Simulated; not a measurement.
All numbers below come from DFT PBE, scalar-relativistic, plane waves, PAW. The final run on the 12-atom cell used 420 eV, a Γ-centred 6×8×6 mesh, 0.10 eV smearing and collinear spin.

Energies over the elements count from the elements' standard structures at the same level, with no fitted energy shifts.

**Question.** Propose a candidate for an orthorhombic metal made of Co and Si, with a formation energy near −0.44 eV/atom, a density near 7.60 g/cm³ and a net moment near 0.2 μB per atom, in a cell of 12 atoms. Its symmetry should be Pnma (No. 62).

**Answer.** Co2Si, space group Pnma (No. 62). Co on its first site is surrounded by 4 Si at 2.29–2.33 Å, 8 Co at 2.53–2.67 Å and 1 Si at 2.60 Å; Co on its second site is surrounded by 3 Si at 2.33–2.41 Å, 8 Co at 2.48–2.66 Å and 2 Si at 2.58 Å; around Si lie 7 Co at 2.29–2.41 Å and 3 Co at 2.58–2.60 Å.

```
Co Si
1.0
     4.88091    0.00000    0.00000
     0.00000    3.71313    0.00000
     0.00000    0.00000    7.03864
Co Si
8 4
Direct
  0.82680 0.75000 0.43523
  0.67320 0.25000 0.93523
  0.46381 0.75000 0.71746
  0.03619 0.25000 0.21746
  0.32680 0.75000 0.06477
  0.17320 0.25000 0.56477
  0.96381 0.75000 0.78254
  0.53619 0.25000 0.28254
  0.70223 0.25000 0.60535
  0.79777 0.75000 0.10535
  0.20223 0.25000 0.89465
  0.29777 0.75000 0.39465
```

| Item | Value |
| --- | --- |
| Volume per atom | 10.63 Å³ |
| Density | 7.60 g/cm³ |
| Energy over the elements | −0.44 eV/atom |
| Gap on the 6×8×6 mesh of the 12-atom cell | 0 eV (a metal) |
| Net moment per atom | 0.20 μB |
| Moment by site | Co 0.2 (×4), 0.4 (×4) μB |

The structure comes from a proposed guess, relaxed at this level; another structure or a mixture of phases may lie lower. Other answers may fit too; this one was computed.

Another magnetic order may lie lower. Symmetry constrained the relaxation, so the result can be a saddle point. Site moments count only spheres around the atoms; the net moment includes the space between them.

Timing: of two of the runs behind this (PBE cell relaxation; inputs of 12 atoms), the shorter took 3.4 min of wall time and the longer 3.9 min, on 1 to 4 threads of Arm Neoverse V2. Launch command of the longer: `dft run input.yaml --threads 4 --pin off --max-ram 10240MiB --backend cpu --events-out ev --progress --plain --runs-dir out`. The hosts were shared, and the program was a development build.
